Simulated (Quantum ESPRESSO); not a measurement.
## ReS2 in Quantum ESPRESSO: the effect of functional

Crystal: ReS2.

```
Re S
1.0
     0.00000    2.97198    2.97198
     2.97198    0.00000    2.97198
     2.97198    2.97198    0.00000
Re S
1 2
Direct
  0.00000 0.00000 0.00000
  0.25000 0.25000 0.25000
  0.75000 0.75000 0.75000
```

Measurements of this composition are mostly on another form, of space group No. 2.

Alike in all runs:

```yaml
Program: Quantum ESPRESSO 7.5
Task: single point
Potentials_or_basis: SPMS 1.0 PBE
Cutoff: 884 eV
Density_cutoff: 3537 eV
k_mesh: 6 × 6 × 6
Occupations: gaussian, width 0.05 eV
Spin: collinear spin, ferromagnetic start
Starting_moments: "[3.0, 0.0, 0.0] μB"
Hubbard_terms: Re d U = 5 eV
```

```csv
functional,pressure (GPa)
PBEsol,6.5
PBE,12.1
revPBE,14.3
RPBE,?
PW91,12.5
```

Problem. What does the run with functional RPBE give?

Solution. Pressure 15.1 GPa.

Caveats: the potentials were made for another functional, which shifts forces and pressure (some runs).

Cost: 5 timed runs behind this (inputs of 3 atoms) took 32 to 40 s of wall time each (median 37 s), on 2 MPI ranks of Intel Xeon Platinum 8259CL (Skylake/Cascade Lake). The hosts were shared with other jobs, which can slow a run.
